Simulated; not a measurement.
A strain series on RbCl (rocksalt): xy shear, engineering strain (angle)

RbCl built on the rocksalt prototype, relaxed with r2SCAN, then strained (xy shear, engineering strain (angle); angles, axes as in the cell below) with the atoms relaxed again within the symmetry that is left. The symmetry is Fm-3m (No. 225, cubic); conventional cell a = 6.612 Å, 36.13 Å³ an atom. Around Rb lie 6 Cl at 3.31 Å; around Cl lie 6 Rb at 3.31 Å. The values are computed, spin-unpolarised, and not measurements.

```yaml
crystal:
  lattice:
    - [0.00000, 3.30581, 3.30581]
    - [3.30581, 0.00000, 3.30581]
    - [3.30581, 3.30581, 0.00000]
  atoms:
    - { symbol: Rb, position: [0.00000, 0.00000, 0.00000] }
    - { symbol: Cl, position: [0.50000, 0.50000, 0.50000] }
```

Gaps are the least over each mesh (PBE 6×6×6, r2SCAN 6×6×6, HSE06 4×4×4 when unstrained) and the special points, which keep their unstrained names; stress is the change from the unstrained cell, compression positive.

```tsv
strain (%)	gap, PBE (eV)	gap, r2SCAN (eV)	gap, HSE06 (eV)	edges, HSE06	xy stress, r2SCAN (GPa)	energy rise, r2SCAN (meV/atom)
-2.11	4.942	5.541	6.234	Γ	+0.10	0.2
-1.34	4.948	5.547	6.240	Γ	+0.06	0.1
0.0	4.957	5.556	6.250	Γ	0.00	0.0
+0.61	4.953	5.552	6.246	Γ	-0.03	0.0
```

The meshes of the hybrids are coarse, so their gaps aren't converged to the digits shown.

Wall-clock times with 2 atoms in the input: PBE single point (4 runs), 0.84 to 1 s each; r2SCAN single point (4 runs), 1.9 to 2.6 s each; HSE06 single point (4 runs), 12 to 16 s each. They ran on 2 to 4 threads of AMD EPYC 7R13 (Zen 3), where recorded. This isn't a like-for-like benchmark. Some hosts were shared, and the program was a development build.
